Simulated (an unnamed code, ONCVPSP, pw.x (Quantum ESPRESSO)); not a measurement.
# Equation-of-state test of one ONCV potential (rhenium)

Re, optimised norm-conserving Vanderbilt (ONCV), made with ONCVPSP 4.0.1.1 (patched build) (LDA (Perdew-Wang 92), scalar-relativistic). Core [Kr] 4d10 4f14, reference 5s2 5p6 5d5 6s1 6p1. Waves: 5s+6s: rc 2.00 bohr, ncon 4, nbas 7, qcut 6.7 1/bohr, 2 projectors; 5p+6p: rc 2.20 bohr, ncon 4, nbas 8, qcut 4.8 1/bohr, 2 projectors; 5d: rc 2.00 bohr, ncon 3, nbas 8, qcut 6.3 1/bohr, local. Local part: the d channel. Core correction: Teter function fitted to the true core (icmod 2), fcfact 0.3.

Crystal test: fcc Re in pw.x 7.5, no spin, 15³ k-points, Fermi–Dirac smearing 0.01 Ry, cutoffs 55/220 Ry. The lattice is a test structure that the element need not adopt, and mesh and smearing are coarse.

pw.x input:

```
&control
  calculation='scf', prefix='x', pseudo_dir='./', outdir='./tmp', tstress=.true., disk_io='low'
/
&system
  ibrav=0, nat=1, ntyp=1, ecutwfc=55, ecutrho=220, nbnd=15,
  occupations='smearing', smearing='fd', degauss=0.01
/
&electrons
  conv_thr=1e-09, mixing_beta=0.4, electron_maxstep=70
/
ATOMIC_SPECIES
Re 1.0 Re.UPF
CELL_PARAMETERS angstrom
  0.00000000 1.92954735 1.92954735
  1.92954735 0.00000000 1.92954735
  1.92954735 1.92954735 0.00000000
ATOMIC_POSITIONS crystal
Re 0.0000 0.0000 0.0000
K_POINTS automatic
15 15 15 0 0 0
```

```bash
pw.x < Re.scf.in > Re.scf.out
```

**Question.** How does the run end?

**Answer.** It converges; the pressure is -2.25 GPa against 0.76 GPa from all-electron LAPW.  The log shows:

```
     lattice parameter (alat)  =       5.1567  a.u.
     unit-cell volume          =      96.9601 (a.u.)^3
     number of electrons       =        15.00
     number of Kohn-Sham states=           15
     kinetic-energy cutoff     =      55.0000  Ry
     charge density cutoff     =     220.0000  Ry
     scf convergence threshold =      1.0E-09
     Exchange-correlation= SLA  PW   NOGX NOGC
     number of k points=   120  Fermi-Dirac smearing, width (Ry)=  0.0100
     iteration #  1     ecut=    55.00 Ry     beta= 0.40
     total energy              =    -174.06428101 Ry
     estimated scf accuracy    <       0.07686726 Ry
     iteration #  2     ecut=    55.00 Ry     beta= 0.40
     total energy              =    -174.06672937 Ry
     estimated scf accuracy    <       0.00837864 Ry
     iteration #  3     ecut=    55.00 Ry     beta= 0.40
     total energy              =    -174.06800337 Ry
     estimated scf accuracy    <       0.00034483 Ry
     iteration #  4     ecut=    55.00 Ry     beta= 0.40
     total energy              =    -174.06802918 Ry
     estimated scf accuracy    <       0.00001155 Ry
     iteration #  5     ecut=    55.00 Ry     beta= 0.40
     total energy              =    -174.06803220 Ry
     estimated scf accuracy    <       0.00000034 Ry
     iteration #  6     ecut=    55.00 Ry     beta= 0.40
     total energy              =    -174.06803224 Ry
     estimated scf accuracy    <          4.5E-09 Ry
     iteration #  7     ecut=    55.00 Ry     beta= 0.40
     the Fermi energy is    24.6504 ev
!    total energy              =    -174.06803225 Ry
     estimated scf accuracy    <          1.3E-10 Ry
     smearing contrib. (-TS)   =      -0.00382472 Ry
     The total energy is F=E-TS. E is the sum of the following terms:
     one-electron contribution =     -17.20781015 Ry
     hartree contribution      =      18.86959319 Ry
     xc contribution           =     -34.26897517 Ry
     ewald contribution        =    -141.45701539 Ry
     convergence has been achieved in   7 iterations
          total   stress  (Ry/bohr**3)                   (kbar)     P=      -22.53
```

One of the runs behind this, made with ONCVPSP, took 5.7 s on one thread of Arm Neoverse N1. Command: `oncvpsp.x < Re.dat > Re.out`. The host was shared with other jobs.
